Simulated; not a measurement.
Suppose Gd₂NbO takes space group P6/mmm (No. 191), with Gd on 2c; Nb on 1a; O on 1b.

All numbers below come from an electronic-structure code, DFT PBE, scalar-relativistic, plane waves, PAW. Cutoff 420 eV, Γ-centred mesh, Gaussian smearing, collinear spin.

The zero of energy is the elements' standard structures at the same level (O₂ as a molecule); no fitted shifts are applied.

Q: Predict the relaxed structure.

A:

Space group P6/mmm (No. 191). a = 5.819 Å, b = 5.819 Å, c = 3.838 Å, α = 90.00°, β = 90.00°, γ = 120.00°
```tsv
atom	site	symmetry	x	y	z
Gd	2c	-6m2	0.3333	0.6667	0.0000
Nb	1a	6/mmm	0.0000	0.0000	0.0000
O	1b	6/mmm	0.0000	0.0000	0.5000
```

Around Gd lie 3 Nb at 3.36 Å, 3 Gd at 3.36 Å, 2 Gd at 3.84 Å and 6 O at 3.87 Å; Nb has 2 O at 1.92 Å, 6 Gd at 3.36 Å and 2 Nb at 3.84 Å; O is surrounded by 2 Nb at 1.92 Å, 2 O at 3.84 Å and 12 Gd at 3.87 Å. Another local minimum with the same sites may exist.

Q: Where does its energy lie, and is it a metal?

A: The formation energy is −0.16 eV/atom, the gap on the 12×12×12 mesh of the 4-atom cell is 0 eV (a metal) and the net moment per atom is 0.00 μB. The moment by site is Gd 7.2, -7.2 μB.

The last run used collinear spin and Gaussian smearing of 0.10 eV. The 4f shell of Gd is treated without a Hubbard U, which places its levels poorly. The magnetic state reached may not be the lowest. A structure relaxed within its symmetry needn't be a true minimum. Another cell of Gd2NbO relaxed alike, in P4/mmm, lies 0.65 eV/atom lower, so this cell isn't the stable form at this level. Site moments count only spheres around the atoms; the net moment includes the space between them.

Wall times with 4 atoms in the input, where recorded: PBE single point, 30 s; PBE cell relaxation (3 runs), 4.4 to 11 min each. They ran on one thread of Arm Neoverse V2. Launch command: `dft run input.yaml --threads 1 --pin off --max-ram 2560MiB --backend cpu --events-out ev --progress --plain --runs-dir out`. The times give a sense of scale, and aren't a controlled comparison. The hosts were shared, so the times are rough. The program was a development build.
